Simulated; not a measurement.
# Na₄PrF: competing structures

Computed with an electronic-structure code, DFT PBE, scalar-relativistic, plane waves, PAW, and for the lanthanide a 4f-in-core norm-conserving potential. Settings: cutoff 660 eV, Γ-centred meshes spaced at most about 0.3 Å⁻¹, and about 0.25 Å⁻¹ or finer for metals (2π included), Gaussian smearing. No spin polarisation.

Formation energies are uncorrected and refer to the elements' standard structures at the same level (F₂ as a molecule).

All energies are static (0 K, no zero-point motion). Only the structures computed here compete, so a lower one can exist. The k mesh leaves some 4 meV/atom of noise in the energy of each metallic cell.

Invented guesses were relaxed alike, and ends that match in structure were merged. ΔE counts from the first row. Coordination counts Na or Pr atoms around F (for each partner element, those within 1.25 times its shortest distance or 1.15 times the sum of covalent radii, where it is the nearest in units of that sum or under 1.3). The ends were matched against large subsets of the Crystallography Open Database and the Materials Project, so a missing match doesn't prove that a structure is unreported.

| # | reached from | type and space group | atoms | Å³/atom | coordination | ΔE (meV/atom) | gap on mesh (eV) | in databases |
| --- | --- | --- | --- | --- | --- | --- | --- | --- |
| 1 | Li4NCl type (R-3m) | R-3m (No. 166) | 6 | 28.4 | F 6 | 0 | 0.00 | no match |
| 2 | random cell | P-6m2 (No. 187) | 6 | 28.4 | F 6 | 21 | 0.00 | no match |
| 3 | random cell | Immm (No. 71) | 6 | 30.3 | F 4 | 163 | 0.00 | no match |
| 4 | AlTlF4 type (P4/mmm) | P4/mmm (No. 123) | 6 | 29.6 | F 6 | 171 | 0.00 | no match |
| 5 | random cell | P4/mmm (No. 123) | 6 | 30.6 | F 4 | 172 | 0.00 | no match |
| 6 | EuCu4Pd type (P-6m2) | P-6m2 (No. 187) | 6 | 29.3 | F 6 | 188 | 0.00 | no match |

The lowest: Space group R-3m (No. 166), trigonal, a = 3.519 Å, c = 47.737 Å. Na on its first site is surrounded by 6 Na at 3.52 Å, 3 Pr at 3.82 Å and 3 Na at 3.95 Å; around Na on its second site lie 3 F at 2.43 Å, 9 Na at 3.35–3.52 Å and 3 Na at 3.95 Å; around Pr lie 6 Pr at 3.52 Å and 6 Na at 3.82 Å; F is surrounded by 6 Na at 2.43 Å. Its energy over the elements is −0.79 eV/atom. It lies below the elements, which doesn't yet make it stable against other compounds or structures. An observed structure of this formula, if there is one, may be missing.

```cif
data_structure
_symmetry_space_group_name_H-M 'R-3m:H'
_symmetry_Int_Tables_number 166
_cell_length_a 3.5186
_cell_length_b 3.5186
_cell_length_c 47.7366
_cell_angle_alpha 90.000
_cell_angle_beta 90.000
_cell_angle_gamma 120.000
_cell_volume 511.83
loop_
_atom_site_label
_atom_site_type_symbol
_atom_site_symmetry_multiplicity
_atom_site_Wyckoff_symbol
_atom_site_fract_x
_atom_site_fract_y
_atom_site_fract_z
_atom_site_occupancy
Na1 Na 6 c 0.66667 0.33333 0.23443 1
Na2 Na 6 c 0.33333 0.66667 0.30544 1
Pr1 Pr 3 b 0.33333 0.66667 0.16667 1
F1 F 3 a 0.00000 0.00000 0.00000 1
```

The second: Space group P-6m2 (No. 187), hexagonal, a = 3.493 Å, c = 16.114 Å. Around Na on its first site lie 3 F at 2.47 Å, 1 Na at 2.84 Å, 6 Na at 3.49 Å and 3 Na at 3.96 Å; Na on its second site is surrounded by 6 Na at 3.49 Å, 3 Pr at 3.81 Å and 3 Na at 3.96 Å; around Pr lie 6 Pr at 3.49 Å and 6 Na at 3.81 Å; around F lie 6 Na at 2.47 Å. Counting Na or Pr atoms around F, the first and the second both have F 6. Cells relaxed within their symmetry can be saddle points.

```cif
data_structure
_symmetry_space_group_name_H-M 'P-6m2'
_symmetry_Int_Tables_number 187
_cell_length_a 3.4931
_cell_length_b 3.4931
_cell_length_c 16.1141
_cell_angle_alpha 90.000
_cell_angle_beta 90.000
_cell_angle_gamma 120.000
_cell_volume 170.28
loop_
_atom_site_label
_atom_site_type_symbol
_atom_site_symmetry_multiplicity
_atom_site_Wyckoff_symbol
_atom_site_fract_x
_atom_site_fract_y
_atom_site_fract_z
_atom_site_occupancy
Na1 Na 2 i 0.66667 0.33333 0.41181 1
Na2 Na 2 h 0.33333 0.66667 0.79940 1
Pr1 Pr 1 e 0.66667 0.33333 0.00000 1
F1 F 1 d 0.33333 0.66667 0.50000 1
```

Some types were kept out of the candidates beforehand, so the set may lack a known form.

The lanthanide is trivalent by construction, without f bands, f moments or other valences. The reference runs of the other elements, and any phases without the lanthanide, used 420 eV, which shifts energies against them by under 10 meV/atom. The lanthanide's reference is the lowest of its hcp, dhcp and fcc cells.
